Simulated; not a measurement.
**Calculated with an electronic-structure code: Zr₂Cu, single run**

Run with:

```bash
dft run input.yaml --threads 1 --pin off --max-ram 2560MiB --backend cpu --events-out ev --progress --plain --runs-dir out
```

The input file (plane waves):

```yaml
crystal:
  lattice:
    - [0.0, 3.092073, 0.0]
    - [3.092073, 0.0, 0.0]
    - [1.546037, 1.546037, -5.716536]
  atoms:
    - { symbol: Zr, position: [0.33, 0.33, 0.34] }
    - { symbol: Zr, position: [0.67, 0.67, 0.66] }
    - { symbol: Cu, position: [0.0, 0.0, 0.0] }
  symmetry: { tolerance: 0.0003 }
kpoints:
  mp_grid: { grid: [6, 6, 6], shift: [0, 0, 0] }
magnetization:
  noncollinear: true
  spin_orbit: true
scf:
  occupations: { method: fermi_dirac }
hamiltonian:
  pseudopotentials: { kind: paw_fr }
  xc: lda
basis:
  ecutwfc: 420
output:
  forces: true
  stress: true
  eigenvalues: true
```

Origin of the cell: a known structure type with other elements, at an estimated volume, so it need not be a known compound.

The smearing width isn't typed, so it takes its default of 0.1 eV.

Output (shortened):

```
SCF iter   1: F=—  HF=-14754.260896 eV  Δρ=1.27e0  dr2=1.04e3  dr2_m=0.00e0 (ungated)  |M|=0.00e0 ∫|m|=0.00e0 μB
SCF iter   2: F=—  HF=-14758.613065 eV  Δρ=5.49e-1  dr2=8.26e1  dr2_m=0.00e0 (ungated)  |M|=0.00e0 ∫|m|=0.00e0 μB
SCF iter   3: F=—  HF=-14722.400585 eV  Δρ=3.38e-1  dr2=3.38e1  dr2_m=0.00e0 (ungated)  |M|=0.00e0 ∫|m|=0.00e0 μB  defer=2
SCF iter   4: F=—  HF=-14712.648319 eV  Δρ=2.82e-2  dr2=7.02e-1  dr2_m=0.00e0 (ungated)  |M|=0.00e0 ∫|m|=0.00e0 μB
SCF iter   5: F=—  HF=-14713.325872 eV  Δρ=1.07e-1  dr2=4.27e0  dr2_m=0.00e0 (ungated)  |M|=0.00e0 ∫|m|=0.00e0 μB  defer=2  recentre
SCF iter   6: F=—  HF=-14712.638241 eV  Δρ=4.52e-2  dr2=9.33e-1  dr2_m=0.00e0 (ungated)  |M|=0.00e0 ∫|m|=0.00e0 μB
SCF iter   7: F=—  HF=-14712.484138 eV  Δρ=6.41e-3  dr2=1.11e-2  dr2_m=0.00e0 (ungated)  |M|=0.00e0 ∫|m|=0.00e0 μB
SCF iter   8: F=—  HF=-14712.483848 eV  Δρ=6.74e-3  dr2=1.49e-2  dr2_m=0.00e0 (ungated)  |M|=0.00e0 ∫|m|=0.00e0 μB
SCF iter   9: F=—  HF=-14712.481466 eV  Δρ=1.65e-3  dr2=1.49e-3  dr2_m=0.00e0 (ungated)  |M|=0.00e0 ∫|m|=0.00e0 μB
SCF iter  10: F=—  HF=-14712.481332 eV  Δρ=9.94e-4  dr2=4.63e-4  dr2_m=0.00e0 (ungated)  |M|=0.00e0 ∫|m|=0.00e0 μB
SCF iter  11: F=—  HF=-14712.481276 eV  Δρ=2.28e-4  dr2=2.49e-5  dr2_m=0.00e0 (ungated)  |M|=0.00e0 ∫|m|=0.00e0 μB
SCF iter  12: F=—  HF=-14712.481284 eV  Δρ=1.01e-5  dr2=6.41e-8  dr2_m=0.00e0 (ungated)  |M|=0.00e0 ∫|m|=0.00e0 μB
SCF iter  13: F=-14712.481284 eV  HF=-14712.481284 eV  Δρ=9.83e-7  dr2=1.21e-9  dr2_m=0.00e0 (ungated)  |M|=0.00e0 ∫|m|=0.00e0 μB
SCF 1 converged in 13 iterations: F = -14712.481284 eV  dr2 = 1.21e-9
SCF converged after 13 iterations
Magnetization: |M| = 0.0000 μB,  M = (+0.0000, +0.0000, +0.0000) μB
Absolute magnetization: 0.0000 μB (∫|m|)
  site 0: m = (+0.0000, +0.0000, +0.0000) μB, |m| = 0.0000 μB  (R = 1.18 Å)
  site 1: m = (+0.0000, +0.0000, +0.0000) μB, |m| = 0.0000 μB  (R = 1.18 Å)
  site 2: m = (+0.0000, +0.0000, +0.0000) μB, |m| = 0.0000 μB  (R = 1.21 Å)
Free energy (F): -14712.481284 eV
Harris-Foulkes:  -14712.481284 eV  (|F-HF|=8.84e-10)
Internal energy: -14712.428946 eV  (E = F + TS)
E sigma→0 (E₀):  -14712.455115 eV
Entropy (-TS):   -0.052338 eV (-17.446 meV/atom)
Fermi energy:    15.386306 eV
--- Per-component energies (eV) ---
  E_band       = -545.396225
  E_kinetic    = 974.142150
  E_local      = -6165.774232  (includes V_loc(G=0)·N_el)
  E_nonlocal   = 561.913083
  E_hartree    = 2600.832837
  E_xc         = -412.016994
  E_vxc        = -499.354736  (∫ρ·V_xc dr)
  E_paw        = -7292.828556  (= ΣΔE_a)
  E_vpaw       = -617.987734  (= ΣTr[D̂ρ^β])
  E_aug_tail   = 0.000254  (compensation charges beyond the density's cutoff)
  E_ewald      = -4979.893158
  E_core_change = 1.195669  (= ΣΔE_core)
  E_smearing   = -0.052338  (= −TS)
  Σ components = -14712.481284   (vs F -14712.481284, Δ=0.00e0)
--- Forces (eV/Å), atoms counted from 1 ---
  atom   1  Zr    -0.000000    -0.000000     3.173649
  atom   2  Zr     0.000000     0.000000    -3.173649
  atom   3  Cu     0.000000     0.000000     0.000000
  max |Σ_I F_I| component: 1.33e-15 eV/Å
--- Stress (GPa, compression-positive) ---
        5.256965      -0.000000       0.000000
       -0.000000       5.256965       0.000000
        0.000000       0.000000       3.290411
  P = ⅓ Tr σ = 4.6014 GPa (46.014 kbar)
```

Caveats: no moments, though an odd count or open d shells may carry them; the k mesh is coarse if the cell is a metal.

It ran for 37 s on 1 thread of Intel(R) Xeon(R) Platinum 8259CL CPU @ 2.50GHz (Skylake/Cascade Lake), on a shared host, peak memory 0.61 GiB, from the program's own first density.
